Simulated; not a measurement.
Level of theory: DFT PBE, scalar-relativistic, plane waves, PAW. All cells share a 420 eV cutoff and Γ-centred k meshes spaced at most about 0.3 Å⁻¹ (about 0.25 or finer for metals, 2π included). No spin polarisation.

Each guess is relaxed in cell and atoms at zero pressure, on a coarse mesh first where it starts far from rest and then on a converged one. The steps can't lower the symmetry of the start, but it can rise. Energies are static (0 K, no zero-point motion).

Two unrelaxed guesses for AlH₅:

Guess 1.

Space group Amm2 (No. 38). a = 4.492 Å, b = 6.412 Å, c = 4.372 Å, α = 90.00°, β = 90.00°, γ = 90.00°
```tsv
atom	site	symmetry	x	y	z
Al	2a	mm2	0.0000	0.0000	0.3447
H	8f	1	0.3891	0.7933	0.6377
H	2a	mm2	0.0000	0.0000	0.8733
```

Guess 2.

Space group F-43m (No. 216). a = 6.196 Å, b = 6.196 Å, c = 6.196 Å, α = 90.00°, β = 90.00°, γ = 90.00°
```tsv
atom	site	symmetry	x	y	z
Al	4a	-43m	0.0000	0.0000	0.0000
H	4d	-43m	0.2500	0.2500	0.7500
H	16e	.3m	0.6235	0.1235	0.8765
```

Question: Do they relax into the same structure? If not, which is lower?

Answer: No. Guess 1 ends lower, by 0.50 eV/atom. Guess 1: Amm2 at 10.5 Å³/atom → Cmmm at 8.8 Å³/atom; Guess 2: F-43m at 9.9 Å³/atom → F-43m at 5.0 Å³/atom. Counting H atoms around Al (those within 1.25 times the shortest such distance or 1.15 times the sum of covalent radii; a plus sign parts nearer from farther groups), the end of guess 1 has Al 2+4 and the end of guess 2 has Al 16. The end of guess 1 holds H–H pairs (shortest 0.84 Å); in the end of guess 2 the shortest H–H distance is 1.69 Å. End of guess 1. Conventional cell: a = 3.561 Å, b = 6.757 Å, c = 4.385 Å. Around Al lie 2 H at 1.78 Å and 4 H at 2.05 Å; H on a site of symmetry m is surrounded by 1 H at 0.84 Å, 1 Al at 2.05 Å and 1 H at 2.07 Å; H on a site of symmetry mmm has 2 Al at 1.78 Å. End of guess 2. Conventional cell: a = 4.931 Å. Al is surrounded by 16 H at 2.05–2.13 Å; around H on a site of symmetry 3m lie 3 H at 1.69 Å, 3 H at 1.80 Å, 3 H at 2.04 Å and 3 Al at 2.05 Å; H on a site of symmetry -43m has 12 H at 2.04 Å and 4 Al at 2.13 Å.

Cells without such a test can be saddle points. Shaken at random and relaxed again, the end of guess 1 falls into a cell with space group P1 (No. 1), 220 meV/atom lower, so it is a saddle point or a shallow minimum. Neither end is the lowest form computed: that has space group P-1 (No. 2) and lies 282 meV/atom below the better end. Even the lowest of the cells shown lies +0.36 eV/atom against the elements. Weakly bound directions are ill-defined at this level, which has no dispersion term (Cmmm), and this can change margins and order among such cells. With hydrogen, zero-point motion can shift such differences by 10 meV/atom or more. Some candidate types were left out of the draw beforehand, so a known form may be missing.
